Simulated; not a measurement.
Computed with an electronic-structure code, DFT PBE, scalar-relativistic, plane waves, PAW. All cells share a 420 eV cutoff and Γ-centred k meshes spaced at most about 0.3 Å⁻¹ (about 0.25 or finer for metals, 2π included). No spin polarisation.

The zero of energy is the elements' standard structures at the same level (O₂ as a molecule); no fitted shifts are applied.

Temperature and zero-point effects are left out. Only the structures computed here compete, so a lower one can exist. These runs have no spin–orbit coupling, which can matter for Te. The zero gap may come from the functional, which often closes small gaps. The reference form of Te is held partly by dispersion forces, which this level lacks.

A search for Cd4TeO3 gave 5 distinct relaxed structures. Coordination counts O or Te atoms around Cd (for each partner element, those within 1.25 times its shortest distance or 1.15 times the sum of covalent radii, where it is the nearest in units of that sum or under 1.3; a slash parts the counts of unlike sites). Cells relaxed within their symmetry can be saddle points.

Problem. Which structure of Cd4TeO3 came out lowest?

Solution. The one with space group I-42m (No. 121), reached from: Li3PS4 type (I-42m). It has a = 5.642 Å, c = 10.170 Å, 20.2 Å³/atom, no gap on the mesh. Cd has 3 O at 2.23–2.28 Å and 1 Te at 2.78 Å; Te is surrounded by 4 Cd at 2.78 Å; O on a site of symmetry -42m is surrounded by 4 Cd at 2.23 Å; O on a site of symmetry -4 has 4 Cd at 2.28 Å. Its energy over the elements is −0.77 eV/atom. Whether it is stable depends on the other phases of the system, which aren't compared here. An observed structure of this formula, if there is one, may be missing.

```cif
data_structure
_symmetry_space_group_name_H-M 'I-42m'
_symmetry_Int_Tables_number 121
_cell_length_a 5.6416
_cell_length_b 5.6416
_cell_length_c 10.1696
_cell_angle_alpha 90.000
_cell_angle_beta 90.000
_cell_angle_gamma 90.000
_cell_volume 323.67
loop_
_atom_site_label
_atom_site_type_symbol
_atom_site_symmetry_multiplicity
_atom_site_Wyckoff_symbol
_atom_site_fract_x
_atom_site_fract_y
_atom_site_fract_z
_atom_site_occupancy
Cd1 Cd 8 i 0.79311 0.20689 0.35245 1
Te1 Te 2 a 0.00000 0.00000 0.00000 1
O1 O 2 b 0.50000 0.50000 0.00000 1
O2 O 4 d 0.00000 0.50000 0.25000 1
```

Problem. How much higher is the Pmm2 structure with 19.5 Å³/atom and coordination Cd 5 (reached from: Mn4BiSb3 type (Pmm2))?

Solution. 141 meV/atom. It has no gap on its mesh.

Problem. How much higher is the Pmmm structure with 17.5 Å³/atom and coordination Cd 5/6 (reached from: AlCr3B4 type (Pmmm))?

Solution. 215 meV/atom. It has no gap on its mesh.

Some structure types and database cells were kept out of the candidates from the start, so a known form may be missing.
